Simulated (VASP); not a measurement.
Runs of VASP 6.6.1 on TePt. The structure is cubic, space group F-43m (No. 216). Conventional cell: a = 6.490 Å, b = 6.490 Å, c = 6.490 Å, α = 90.00°, β = 90.00°, γ = 90.00°. Pt (site symmetry -43m) is surrounded by 4 Te at 2.81 Å. Te (site symmetry -43m) has 4 Pt at 2.81 Å as nearest neighbours. Measurements of this composition are mostly on another form, of space group No. 166.

```csv
task,level,cell,k mesh,cutoff (eV),optimiser,gap on the mesh (eV),pressure (GPa),relaxed volume (Å³/atom)
relaxation of cell and atoms,r2SCAN+D4,relaxed,7 × 7 × 7,600,-,none,0.0,(a)
relaxation of the atoms,r2SCAN,"atoms relaxed from: atoms moved at random, drawn with an rms of 0.05 Å",5 × 5 × 5,520,LBFGS,none,-12.1,-
relaxation of cell and atoms,TPSS,relaxed,7 × 7 × 7,600,-,none,0.0,27.08
relaxation of cell and atoms,r2SCAN,relaxed,7 × 7 × 7,600,-,none,0.0,26.68
```

Alike in all rows: potentials or basis VASP PAW PBE potentials, release 64 (Pt, Te); no spin polarisation; smearing gaussian 0.05 eV.

Estimate the missing entries.

(a) 26.41.

Caveats: the PAW data sets were made with another functional, which shifts forces and pressure a little; the volume moved by over 15 % at a fixed basis, so the end points are rough (some runs); pairwise dispersion overbinds metals, which lowers pressure and volume (some runs).

A k mesh can miss the band edges, and the runs leave out spin-orbit coupling on Pt, Te.

A gap of «none» marks a metal or a gap under the smearing width.

Wall times with 2 atoms in the input: r2SCAN+D4 cell relaxation, 9.8 min; r2SCAN relaxation, 9.8 min; r2SCAN cell relaxation, 9.9 min; TPSS cell relaxation, 10 min. They ran on one MPI rank of Intel Xeon Platinum 8375C (Ice Lake). Launch command of the longest: `mpirun -np 1 vasp_std > vasp.out`. Each time covers all that its run computed. The hosts were shared with other jobs.
